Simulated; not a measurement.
LiH, NaH, CsH: one prototype (rocksalt), with Li, Na, Cs on the same site. Each was relaxed with r2SCAN, and the gaps are read on those cells (d direct, i indirect). Spin-unpolarised throughout; all numbers are computed.

```
compound  a (Å)   gap, PBE (eV)  gap, r2SCAN (eV)  gap, HSE06 (eV)  mean ε∞, r2SCAN                      G0W0@PBE gap (eV)
     LiH  4.006      2.98 d (X)        3.63 d (X)       3.97 d (X)              3.9   4.76 (47 empty bands, 120 eV, 6×6×6)
     NaH  4.795  3.80 i (W → L)    4.40 i (W → L)   4.85 i (W → L)              2.9   5.97 (82 empty bands, 120 eV, 6×6×6)
     CsH  6.379      2.33 d (L)        2.68 d (L)       3.26 d (L)              2.9  4.23 (480 empty bands, 220 eV, 4×4×4)
```
G0W0 gaps are PBE's gap plus the shift on the mesh. The G0W0 figures hold for the stated bands, cutoff and mesh and aren't extrapolated.

From LiH to NaH, a changes by +0.789 Å and the HSE06 gap by +0.88 eV. From NaH to CsH, a changes by +1.584 Å and the HSE06 gap by -1.59 eV.

Spin-orbit coupling is left out.

The meshes of the hybrids are coarse, so their gaps aren't converged to the digits shown.

Cost: 22 timed runs behind this (inputs of 2 atoms) needed 0.53 s to 4.7 min of wall time each (median 7.2 s), on 2 threads of Arm Neoverse N1 or Arm Neoverse V1 (where recorded). Some hosts were shared with other jobs. The program was a development build.
